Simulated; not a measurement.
Theory: DFT PBE, scalar-relativistic, plane waves, PAW. Settings: cutoff 420 eV, Γ-centred meshes spaced at most about 0.3 Å⁻¹, and about 0.25 Å⁻¹ or finer for metals (2π included), Gaussian smearing. No spin polarisation.

These are static total energies at zero pressure.

Two forms of Yb2B2Mo were relaxed alike.

1.

```
Yb B Mo
1.0
     4.35358    0.00000    0.00000
    -2.17679    3.77031    0.00000
     0.00000    0.00000    6.00858
Yb B Mo
2 2 1
Direct
  0.33333 0.66667 0.72382
  0.66667 0.33333 0.27618
  0.00000 0.00000 0.63247
  0.00000 0.00000 0.36753
  0.00000 0.00000 0.00000
```

2.

```
Yb B Mo
1.0
     3.32035    0.00000    0.00000
    -1.66017    2.87551    0.00000
     0.00000    0.00000    8.99499
Yb B Mo
2 2 1
Direct
  0.33333 0.66667 0.68478
  0.66667 0.33333 0.31522
  0.33333 0.66667 0.13398
  0.66667 0.33333 0.86602
  0.00000 0.00000 0.00000
```

Problem. Which form is favoured at zero pressure, and by what margin per atom?

Solution. Cell 2 is lower, by 0.38 eV/atom. Cell 1 has space group P-3m1 (No. 164), 19.7 Å³/atom and no gap on its mesh; cell 2 has space group P-3m1 (No. 164), 17.2 Å³/atom and no gap. Counting B atoms around Mo and Yb (those within 1.25 times the shortest such distance or 1.15 times the sum of covalent radii, 1.27 where that leaves under three), cell 1 has Yb 3, Mo 2 and cell 2 has Yb 3, Mo 6. Cell 1 holds B–B pairs (shortest 1.59 Å); in cell 2 the shortest B–B distance is 3.08 Å. The denser one is the lower, and pressure would at first widen the difference. In cell 1, around Yb lie 3 B at 2.57 Å and 3 Mo at 3.01 Å; B has 1 B at 1.59 Å, 1 Mo at 2.21 Å and 3 Yb at 2.57 Å; Mo is surrounded by 2 B at 2.21 Å and 6 Yb at 3.01 Å. In cell 2, around Yb lie 3 B at 2.52 Å, 6 Yb at 3.32 Å and 3 Mo at 3.42 Å; around B lie 3 Mo at 2.26 Å and 3 Yb at 2.52 Å; Mo has 6 B at 2.26 Å, 6 Mo at 3.32 Å and 6 Yb at 3.42 Å. Both come from invented guesses.

The 4f shell of Yb is treated without a Hubbard U. Cells relaxed within their symmetry can be saddle points.
